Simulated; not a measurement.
SnO at a changed volume: O-17 NMR of the central transition

Cell: a structure deposited in the COD, relaxed with PBE at fixed cell and then changed (volume scaled by 1.04, ions relaxed).

Space group Cmme (No. 67); a = 5.0658, b = 5.7953, c = 5.6332 Å.

| site | Wyckoff | site symmetry | x | y | z |
| --- | --- | --- | --- | --- | --- |
| Sn | 4g | mm2 | 0.0000 | 0.7500 | 0.2092 |
| O | 4a | 222 | 0.7500 | 0.5000 | 0.0000 |

One atom of each set is listed; the run and its k-mesh use a cell of 8 atoms with edges of 3.85, 3.85, 11.27 Å.

Computed with an electronic-structure code: DFT, PBE, plane waves and PAW, scalar-relativistic, 420 eV cutoff, Γ-centred 8×8×3 k-points, Fermi–Dirac smearing 0.02 eV.

O-17 has I = 5/2 and Q = -25.58 mb (Pyykkö 2018); at 11.7 T its Larmor frequency is ν₀ = 67.6 MHz. Only the quadrupole interaction is simulated: positions count from each site's isotropic chemical shift, and J coupling is left out, as are shift anisotropy and dipolar coupling, which fast spinning averages.

Problem. Simulate the second-order pattern (fast magic-angle spinning, Gaussian broadening 0.1 kHz) of site O (4 Sn at 2.26 Å).

Solution. The calculation gives C_Q = 2.88 MHz and η = 0.66, so ν_Q = 0.432 MHz and the centre of gravity lies at -12.5 ppm (-0.842 kHz).

```json
{"offset (kHz)": "-2.075", "height": "0"}
{"offset (kHz)": "-2.005", "height": "2"}
{"offset (kHz)": "-1.935", "height": "7"}
{"offset (kHz)": "-1.865", "height": "9"}
{"offset (kHz)": "-1.795", "height": "9"}
{"offset (kHz)": "-1.726", "height": "12"}
{"offset (kHz)": "-1.656", "height": "20"}
{"offset (kHz)": "-1.586", "height": "25"}
{"offset (kHz)": "-1.516", "height": "26"}
{"offset (kHz)": "-1.447", "height": "28"}
{"offset (kHz)": "-1.377", "height": "30"}
{"offset (kHz)": "-1.307", "height": "33"}
{"offset (kHz)": "-1.237", "height": "36"}
{"offset (kHz)": "-1.167", "height": "43"}
{"offset (kHz)": "-1.098", "height": "73"}
{"offset (kHz)": "-1.028", "height": "100"}
{"offset (kHz)": "-0.958", "height": "86"}
{"offset (kHz)": "-0.888", "height": "78"}
{"offset (kHz)": "-0.818", "height": "81"}
{"offset (kHz)": "-0.749", "height": "91"}
{"offset (kHz)": "-0.679", "height": "84"}
{"offset (kHz)": "-0.609", "height": "67"}
{"offset (kHz)": "-0.539", "height": "58"}
{"offset (kHz)": "-0.469", "height": "52"}
{"offset (kHz)": "-0.400", "height": "47"}
{"offset (kHz)": "-0.330", "height": "44"}
{"offset (kHz)": "-0.260", "height": "41"}
{"offset (kHz)": "-0.190", "height": "39"}
{"offset (kHz)": "-0.120", "height": "36"}
{"offset (kHz)": "-0.051", "height": "24"}
{"offset (kHz)": "0.019", "height": "5"}
{"offset (kHz)": "0.089", "height": "0"}
```

Without spin–orbit coupling (the program notes it for Sn) the gradients can shift by some per cent, and by up to a factor of two, as the program warns. The database positions were far from equilibrium, so the relaxed structure may not be the compound's real one.

The relaxation (4 steps) took 52 s of wall time (49 s of CPU time) and 0.61 GiB at its peak, on 1 thread of Intel Xeon 6975P-C (Granite Rapids) (x86_64; 16 cores open to the job, memory cap 3.0 GiB, no GPU), a shared host with a load of 0.5 a core.
